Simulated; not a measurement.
Level of theory: DFT PBE, scalar-relativistic, plane waves, PAW. All cells share a 420 eV cutoff and Γ-centred k meshes spaced about 0.3 Å⁻¹ or finer (0.25 for metals, 2π included). No spin polarisation in the final relaxations.

These are static total energies at zero pressure. All come from trial cells, and lower structures may exist.

Question: Which of these relaxed structures of Zr2Ta3O2 is the lowest in energy?
A. Space group P-3m1 (No. 164), trigonal, a = 3.076 Å, c = 13.211 Å. Zr is surrounded by 3 O at 2.33 Å, 9 Zr at 3.08–3.11 Å and 3 Ta at 3.40 Å; Ta on a site of symmetry 3m is surrounded by 3 O at 2.26 Å, 9 Ta at 3.01–3.08 Å and 3 Zr at 3.40 Å; Ta on a site of symmetry -3m has 12 Ta at 3.01–3.08 Å; O has 3 Ta at 2.26 Å and 3 Zr at 2.33 Å.
B. Space group I4/mmm (No. 139), tetragonal, a = 3.483 Å, c = 19.425 Å. Around Zr lie 4 O at 2.13 Å, 4 Ta at 3.30 Å, 8 Zr at 3.48–3.49 Å and 1 Ta at 3.62 Å; Ta on a site of symmetry 4mm is surrounded by 5 Ta at 2.84 Å, 4 Zr at 3.30 Å and 4 Ta at 3.48 Å; Ta on a site of symmetry 4/mmm is surrounded by 8 Ta at 2.84 Å, 4 Ta at 3.48 Å and 2 Zr at 3.62 Å; O has 4 Zr at 2.13 Å and 4 O at 2.46 Å.
C. Space group I4/mmm (No. 139), tetragonal, a = 3.255 Å, c = 19.814 Å. Zr has 5 O at 2.33–2.37 Å, 4 Ta at 3.03 Å, 4 Zr at 3.25 Å, 1 Ta at 3.58 Å and 4 Zr at 3.59 Å; around Ta on a site of symmetry 4mm lie 1 O at 2.36 Å, 4 Ta at 2.81 Å, 4 Zr at 3.03 Å and 5 Ta at 3.22–3.25 Å; Ta on a site of symmetry 4/mmm has 8 Ta at 2.81 Å, 4 Ta at 3.25 Å and 2 Zr at 3.58 Å; around O lie 5 Zr at 2.33–2.37 Å and 1 Ta at 2.36 Å.

Answer: C. It has space group I4/mmm (No. 139); the next, B, with space group I4/mmm (No. 139), lies 216 meV/atom higher. Counting Ta or Zr atoms around O (for each partner element, those within 1.25 times its shortest distance or 1.15 times the sum of covalent radii, where it is the nearest in units of that sum or under 1.3), the lowest has O 6 and the next has O 4.

Spin–orbit coupling, which can matter for Ta, is left out. In I4/mmm at 15.0 Å³/atom, I4/mmm at 16.8 Å³/atom, P-3m1 an odd number of electrons in the primitive cell allows no gap without spin; a larger cell or a magnetic state could open one. Cells relaxed within their symmetry can be saddle points. Some candidate types were left out of the draw beforehand, so a known form may be missing.

Timing: 6 of the runs behind this (PBE cell relaxation; inputs of 7 atoms) took 68 s to 8.5 min of wall time each (median 2.3 min), on one thread of Intel Xeon at 2.7 GHz. Launch command: `dft run input.yaml --threads 1 --pin off --max-ram 2560MiB --backend cpu --events-out ev --progress --plain --runs-dir out`. The hosts were shared, so the times are rough. The program was a development build.
